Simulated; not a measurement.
**LuNi2Si2 (ThCr2Si2 type): zero-pressure volume and bulk modulus with r²SCAN**

The task here is to estimate one member of a computed series from the others.

Method: DFT r²SCAN, scalar-relativistic, plane waves, PAW.

1 further run of the same task is left out (set aside as unsound or not needed). Runs told in other sessions of the task aren't counted.

### Starting point

Symmetry: I4/mmm, No. 139, tetragonal system. Conventional cell: a = 3.903 Å, b = 3.903 Å, c = 9.505 Å, α = 90.00°, β = 90.00°, γ = 90.00°. Around Lu (site symmetry 4/mmm) lie 8 Si at 3.00 Å and 8 Ni at 3.07 Å. Ni (site symmetry -4m2) is surrounded by 4 Si at 2.29 Å. Around Si (site symmetry 4mm) lie 4 Ni at 2.29 Å and 1 Si at 2.37 Å and 4 Lu at 3.00 Å.

Structure file:

```cif
data_structure
_symmetry_space_group_name_H-M 'I4/mmm'
_symmetry_Int_Tables_number 139
_cell_length_a 3.9029
_cell_length_b 3.9029
_cell_length_c 9.5052
_cell_angle_alpha 90.000
_cell_angle_beta 90.000
_cell_angle_gamma 90.000
_cell_volume 144.79
loop_
_atom_site_label
_atom_site_type_symbol
_atom_site_symmetry_multiplicity
_atom_site_Wyckoff_symbol
_atom_site_fract_x
_atom_site_fract_y
_atom_site_fract_z
_atom_site_occupancy
Lu1 Lu 2 a 0.00000 0.00000 0.00000 1
Ni1 Ni 4 d 0.00000 0.50000 0.25000 1
Si1 Si 4 e 0.00000 0.00000 0.37554 1
```

An earlier run on this cell at PBE gave 1.01 GPa at 14.479 Å³/atom (8×8×8 mesh), a metal on this mesh, no moment left.

Set-up of the first run:

Contents of input.yaml:

```yaml
crystal:
  lattice:
    - [-1.9514507943, 1.9514507943, 4.7525902372]
    - [1.9514507943, -1.9514507943, 4.7525902372]
    - [1.9514507943, 1.9514507943, -4.7525902372]
  atoms:
    - { symbol: Lu, position: [0.0, 0.0, 0.0] }
    - { symbol: Ni, position: [0.75, 0.25, 0.5], spin: 0.05 }
    - { symbol: Ni, position: [0.25, 0.75, 0.5], spin: -0.05 }
    - { symbol: Si, position: [0.3755430376, 0.3755430376, 0.0] }
    - { symbol: Si, position: [0.6244569624, 0.6244569624, 0.0] }
basis:
  ecutwfc: 500
  ecutrho_ratio: 4
kpoints:
  mp_grid: { grid: [8, 8, 8] }
hamiltonian:
  xc: r2scan
scf:
  occupations: { method: gaussian, width: 0.05 }
output:
  forces: true
  stress: true
  eigenvalues: true
  populations: true
magnetization:
  spin_polarized: true
relax:
  f_tol: 0.02
  max_steps: 40
  cell: { stress_tol: 0.2, fix: [volume] }
checkpoint:
  read: start.run
  write: ck
  compress: false
  write_wavefunctions: false
  write_every: 100000
```

start.run holds the state of a PBE run on this cell.

Launch:

```bash
$ dft run input.yaml --threads 8 --pin off --max-ram 12288MiB --backend cpu --events-out ev --progress --plain --runs-dir out
```

Steps of the session up to this table: At the given cell; Stepping to 14.251 Å³/atom; Volume × 0.98 of the new zero; Volume × 1.02 of the new zero; Volume × 0.96 of the new zero; Volume × 1.04 of the new zero.

One of the session's tables, all rows but one given; the rest of the session is left out.

It belongs to the step «Energy and pressure against volume». 

| volume (Å³/atom) | energy (meV/atom) | pressure (GPa) |
| --- | --- | --- |
| 13.681 | 11.58 | 6.78 |
| 13.966 | 2.76 | 3.20 |
| 14.251 | 0.00 | -0.03 |
| 14.536 | ? | ? |
| 14.821 | 10.21 | -5.50 |

Estimate the missing values for volume (Å³/atom) = 14.536.

Worked estimate for «energy (meV/atom)». A straight line through the neighbours (14.251, 0.00) and (14.821, 10.21) gives 0.00 + (10.21 − 0.00) × (14.536 − 14.251) / (14.821 − 14.251) = 5.11; a parabola fitted to 3 rows on both sides gives 2.48.

The run gave: energy (meV/atom): 2.68; pressure (GPa): -2.91. In «energy (meV/atom)» the line misses by +2.43 and the parabola by -0.20.

Caveats from the session: Warnings in the runs' records: seeded moment not kept.

Wall times with 5 atoms in the input, where recorded: PBE fixed-volume relaxation, 1.8 min; r2SCAN fixed-volume relaxation (6 runs), 1.7 to 2.4 min each. They ran on 8 threads of AMD EPYC (Zen 3). Each time covers all that its run computed. The hosts were shared, and the program was a development build.
